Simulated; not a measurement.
# Structures of HfAs$_{3}$: which is lowest?

Plane-wave DFT with scalar-relativistic PAW potentials, cutoff 420 eV, Γ-centred meshes chosen by cell and gap, Gaussian smearing with energies taken to zero width. Every cell was relaxed (cell and atoms) in a run of its own, within the symmetry of its start. Functional: PBE.

Relaxed structures (starts from databases or built by putting these elements on another compound's sites):
A. Pm-3m, 4 atoms in the computed cell, a = 5.157 Å; sites (symmetry × multiplicity) Hf m-3m × 1, As 4/mm.m × 3; start: built
B. Fm-3m, 4 atoms in the computed cell, a = 6.752 Å; sites (symmetry × multiplicity) Hf m-3m × 4, As -43m × 8 + m-3m × 4; start: built

Q: Rank them by energy. Could pressure change the order?

A:
| structure | group | E − E(lowest) (meV/atom) | V (Å³/atom) | gap on mesh (eV) |
| --- | --- | --- | --- | --- |
| B | Fm-3m | 0.0 | 19.24 | 0.00 |
| A | Pm-3m | 198 | 34.29 | 0.00 |

B is lowest, 198 meV/atom under A. The lowest is also the densest of these, so pressure wouldn't bring one of the others in at first order. Other structures may lie lower than all of these, and vibrations aren't counted.

Spin-orbit coupling is left out, which matters for the bands of heavy elements.

Of two timed runs behind this (PBE cell relaxation; inputs of 4 atoms), the shorter took 38 s of wall time and the longer 54 s, on one thread of Arm Neoverse V2. Launch command: `dft run input.yaml --threads 1 --pin off --max-ram 2560MiB --backend cpu --events-out ev --progress --plain --runs-dir out`. The hosts were shared, so the times are rough. The program was a development build.
